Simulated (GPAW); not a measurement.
# ZrC in GPAW: the effect of exact-exchange share

ZrC:

```
CELL_PARAMETERS angstrom
0.00000 2.54552 2.54552
2.54552 0.00000 2.54552
2.54552 2.54552 0.00000
ATOMIC_POSITIONS crystal
Zr 0.50000 0.50000 0.50000
C 0.75000 0.75000 0.75000
```

The cell was built by a generator and needn't be a form met in nature.

Alike in all runs:

```yaml
Program: GPAW 26.7.0
Task: single point
Potentials_or_basis: GPAW PAW data sets (gpaw-data 1.2.1)
Cutoff: 600 eV
Basis: pw
k_mesh: 3 × 3 × 3
Occupations: fermi-dirac, width 0.05 eV
Spin: no spin polarisation
```

One run gave: gap on the mesh 3.67 eV. Which exact-exchange share did it use?
A. 0.1
B. 0.25
C. 0.5
D. 0.35
E. 0.2

D.

| exact-exchange share | functional | gap on the mesh (eV) |
| --- | --- | --- |
| 0.1 | PBEh(alpha) | 2.14 |
| 0.2 | PBEh(alpha) | 2.75 |
| 0.25 | PBE0 | 3.05 |
| 0.35 | PBEh(alpha) | 3.67 |
| 0.5 | PBEh(alpha) | 4.63 |

Caveats: all runs use coarse meshes; exact exchange converges slowly with the k mesh, and this mesh is small; an odd mesh through Γ misses points on the zone boundary, where band edges often lie.

Wall time of the runs with 2 atoms in the input: PBE0 single point, 3.2 min; PBEh(alpha) single point (4 runs), 2.2 to 6.9 min each. They ran on 4 MPI ranks of Arm Neoverse V1. This isn't a like-for-like benchmark. The hosts were shared with other jobs, which can slow a run.
